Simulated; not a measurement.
Cu Kα1 powder pattern (kinematic, no thermal factors).
2θ (°) (relative intensity): 17.95 (58), 19.37 (11), 29.45 (63), 30.48 (3), 33.06 (45), 35.49 (31), 36.37 (37), 38.93 (100), 39.33 (1), 41.15 (92), 47.55 (24), 49.88 (7), 50.23 (2), 50.55 (36), 51.59 (24), 52.29 (7), 55.07 (7), 55.62 (2), 56.53 (6), 57.47 (17), 60.63 (11), 62.65 (15), 63.43 (7), 64.75 (14), 65.59 (6), 67.01 (2), 68.41 (22), 68.82 (10), 70.22 (1), 70.41 (2), 72.77 (14), 75.13 (22), 76.53 (5), 76.99 (15), 83.49 (3), 83.58 (9), 84.59 (2), 85.78 (19), 86.07 (6), 86.74 (3), 87.61 (10), 88.82 (10), 89.31 (2), 89.49 (9)

The pattern is computed from a structure relaxed with the program, DFT PBE, scalar-relativistic, plane waves, PAW. No spin polarisation. Its elements are Ge, Ta.

**Question.** Give the structure.

**Answer.** TaGe4.
Space group Immm (No. 71). a = 3.541 Å, b = 5.861 Å, c = 9.157 Å, α = 90.00°, β = 90.00°, γ = 90.00°
```csv
atom,site,symmetry,x,y,z
Ta,2a,mmm,0.0000,0.0000,0.0000
Ge,8l,m..,0.5000,0.7110,0.8519
```

A pattern alone doesn't exclude other cells with like lines; this is the one computed.

The cell was found from a structure generator's guess, not taken from experiment.

Wall time of the runs with 5 atoms in the input, where recorded: PBE single point, 4 min; PBE cell relaxation, 4.5 min. They ran on one thread of Arm Neoverse V2. Each time covers all that its run computed. The hosts were shared with other jobs. The program was a development build.
